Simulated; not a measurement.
# YbO (CsCl type): equation of state

One table from this session's results is given with a row withheld; the runs are named, their logs left out.

Method: DFT PBE, scalar-relativistic, plane waves, PAW.

1 further run of the same task is left out (it didn't finish).

## The system as given

The structure is cubic, space group Pm-3m (No. 221). The conventional cell has a = 2.975 Å, b = 2.975 Å, c = 2.975 Å, α = 90.00°, β = 90.00°, γ = 90.00°. Yb (site symmetry m-3m) is surrounded by 8 O at 2.58 Å. Around O (site symmetry m-3m) lie 8 Yb at 2.58 Å.

As a file:

```
CELL_PARAMETERS angstrom
2.97507 0.00000 0.00000
0.00000 2.97507 0.00000
0.00000 0.00000 2.97507
ATOMIC_POSITIONS crystal
Yb 0.00000 0.00000 0.00000
O 0.50000 0.50000 0.50000
```

This cell comes from an earlier session at PBE: 13.166 Å³/atom at -0.01 GPa, on a 12×12×12 mesh.

Volume factors to run: 0.980, 1.020, 0.960, 1.040, 1.070, 1.100, 0.945.

The first run:

The input, input.yaml:

```yaml
crystal:
  lattice:
    - [2.9550993768, 0.0, 0.0]
    - [0.0, 2.9550993768, 0.0]
    - [0.0, 0.0, 2.9550993768]
  atoms:
    - { symbol: Yb, position: [0.0, 0.0, 0.0] }
    - { symbol: O, position: [0.5, 0.5, 0.5] }
basis:
  ecutwfc: 420
  ecutrho_ratio: 4
kpoints:
  mp_grid: { grid: [12, 12, 12] }
hamiltonian:
  xc: pbe
scf:
  occupations: { method: gaussian, width: 0.05 }
output:
  forces: true
  stress: true
  eigenvalues: true
```

Started as:

```bash
$ dft run input.yaml --threads 2 --pin off --max-ram 2662MiB --backend cpu --events-out ev --progress --plain --runs-dir out
```

Steps of the session up to this table: At 0.980 of the relaxed volume; At 1.020 of the relaxed volume; Volume × 0.960; At 1.040 of the relaxed volume; Volume × 1.070; Scaling the volume by 1.100; At 0.945 of the relaxed volume.

One of the session's tables, all rows but one given; the rest of the session is left out.

It belongs to the step «Energy and pressure against volume». 

```
volume (Å³/atom)  energy (meV/atom)  pressure (GPa)
          12.442              15.49            7.22
          12.640               7.96            5.02
          12.903               1.89            2.37
          13.166               0.00           -0.01
          13.430                  ?               ?
          13.693               6.83           -3.96
          14.088              19.67           -6.40
          14.483              37.94           -8.27
```

**Question.** Estimate the row for volume (Å³/atom) = 13.430.

Worked estimate for «energy (meV/atom)». A straight line through the neighbours (13.166, 0.00) and (13.693, 6.83) gives 0.00 + (6.83 − 0.00) × (13.430 − 13.166) / (13.693 − 13.166) = 3.42; a parabola fitted to 4 rows on both sides gives 1.87.

As computed: energy (meV/atom): 1.79; pressure (GPa): -2.13. In «energy (meV/atom)» the line misses by +1.63 and the parabola by +0.08.

Cost: 8 of the runs behind this (PBE single point; inputs of 2 atoms) took 1.5 to 13 s of wall time each (median 2 s), on 2 threads of Arm Neoverse V1. The hosts were shared, so the times are rough. The program was a development build.
